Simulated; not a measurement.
## Structures of Mg2F: which is lowest?

Plane-wave DFT with scalar-relativistic PAW potentials, cutoff 420 eV, Γ-centred meshes chosen by cell and gap, Gaussian smearing with energies taken to zero width. Every cell was relaxed (cell and atoms) in a run of its own, within the symmetry of its start. Functional: PBE.

Relaxed structures (starts from databases or built by putting these elements on another compound's sites):
A. Immm, 6 atoms in the computed cell, a = 3.005 Å, b = 3.501 Å, c = 10.494 Å; sites (symmetry × multiplicity) Mg mm2 × 4, F mmm × 2; start: built
B. P4/mmm, 3 atoms in the computed cell, a = 4.287 Å, c = 3.125 Å; sites (symmetry × multiplicity) Mg mmm. × 2, F 4/mmm × 1; start: built

Problem. Rank them by energy. Could pressure change the order?

Solution.
| structure | group | E − E(lowest) (meV/atom) | V (Å³/atom) | gap on mesh (eV) |
| --- | --- | --- | --- | --- |
| A | Immm | 0.0 | 18.40 | 0.00 |
| B | P4/mmm | 488 | 19.15 | 0.00 |

A is lowest, 488 meV/atom under B. The lowest is also the densest of these, so pressure wouldn't bring one of the others in at first order. Other structures may lie lower than all of these, and vibrations aren't counted.

Spin polarisation was left out, and a magnetic state may lie lower.

Timing: of two timed runs behind this (PBE cell relaxation; inputs of 3 to 6 atoms), the shorter took 21 s of wall time and the longer 17 min, on one thread of Arm Neoverse V1 or Intel Xeon 6975P-C (Granite Rapids). The hosts were shared, so the times are rough. The program was a development build.
